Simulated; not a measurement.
Input and command of a plane-wave DFT calculation:

```yaml
crystal:
  lattice:
    - [0.0, 4.2058680062, 4.2058680062]
    - [4.2058680062, 0.0, 4.2058680062]
    - [4.2058680062, 4.2058680062, 0.0]
  atoms:
    - { symbol: Cs, position: [0.0, 0.0, 0.0] }
    - { symbol: In, position: [0.5, 0.5, 0.5] }
    - { symbol: In, position: [0.25, 0.25, 0.25] }
    - { symbol: In, position: [0.75, 0.75, 0.75] }
basis:
  ecutwfc: 420
kpoints:
  mp_grid: { grid: [10, 10, 10] }
hamiltonian:
  xc: pbe
scf:
  occupations: { method: gaussian, width: 0.1 }
output:
  forces: true
  stress: true
  eigenvalues: true
relax:
  adjacent_minimum: "off"
  f_tol: 0.01
  max_steps: 80
  cell: { stress_tol: 0.05 }
```

```bash
dft run input.yaml --threads 1 --pin off --max-ram 2560MiB --backend cpu --events-out ev --progress --plain --runs-dir out
```

Processor: Arm Neoverse V1, 1 thread, on a host shared with other jobs.

Q: How long does it run, and how much memory does it take?

A: About 66 s on 1 thread of Arm Neoverse V1 (shared host), peak memory 0.49 GiB. It solves 29 bands at 47 k points (the mesh reduced by the symmetry that the task leaves, which can be less than the crystal's) with about 2733 plane waves (on the last cell), in 27 SCF iterations over 5 ionic steps.
